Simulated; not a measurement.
Charge transition levels of O started in the widest void in orthorhombic Pca2_1 HfO2 (first site at 0.503, 0.176, 0.383 in fractions of the cell)

Supercell of 97 atoms (a = 10.457 Å, b = 10.035 Å, c = 10.083 Å, α = 90.00°, β = 90.00°, γ = 90.00°), the single k point (¼, ¼, ¼) without its symmetry partners, the program with PAW and plane waves, without spin–orbit coupling. Each charge state was relaxed with PBEsol; where several starts ran, each row takes the lowest. The valence top and gap of the host come from the perfect supercell at Γ, which can miss a band edge that doesn't fold there. Energies hold the monopole and alignment terms (assumed dielectric constant 28) and put the Fermi level at the host's valence top.

HSE06 (atoms relaxed with HSE06) (host gap 6.24 eV):

```
charge  energy less that of q = 0 (eV)  moment (μB)  nearest atoms to the placed atom or the middle of the vacant sites (Å)
     0                           0.000  0 (no spin)                                        O 1.42, Hf 2.07, Hf 2.11, O 2.39
    −2                           4.637  0 (no spin)                                       Hf 2.07, Hf 2.07, Hf 2.08, O 2.27
```

**Question.** Where do the HSE06 (atoms relaxed with HSE06) transition levels lie? A level (q/q′) is [E(q′) − E(q)]/(q − q′).

**Answer.** Among the charges computed, from the valence top: (0/−2) at 2.32 eV, across charges that are missing here (it is a level only if those are never the lowest).

Each state relaxed from few starts and may have missed a lower structure; the nearest atoms show where the structure changes with the charge.

In the neutral state the added oxygen sits 1.42 Å from another oxygen, a distance typical of a peroxide, so it has probably bonded to a lattice anion rather than remained a separate atom. With two more electrons the nearest oxygen is 2.27 Å away and the shortest contacts are all to Hf. This is what filling the empty O–O σ* orbital should do: the bond order falls to zero and the peroxide splits into two oxide ions, each with a filled 2p shell and held by the electrostatic attraction of Hf⁴⁺.

Of these two states, the doubly negative one is favoured once the Fermi level rises above 2.32 eV, in the lower half of the gap. The interstitial can then act as a deep two-electron acceptor, and the level includes the energy of the bond rearrangement as well as that of electron capture. Because it compares relaxed end states, it doesn't show how readily the peroxide captures electrons or whether a barrier slows its splitting.

Wall-clock times: HSE06 single point (2 runs, 2 atoms), 3.9 to 9 s each on one NVIDIA GB300 GPU, with 8 threads; HSE06 relaxation (4 runs, 96 to 97 atoms), 94 s to 3.2 min each on one NVIDIA GB200 or GB300 GPU, with 8 threads. They ran on one NVIDIA GB200 or GB300 GPU, with 8 threads of Arm Neoverse V2. The times give a sense of scale, and aren't a controlled comparison. The machines were shared, and the program was a development build.
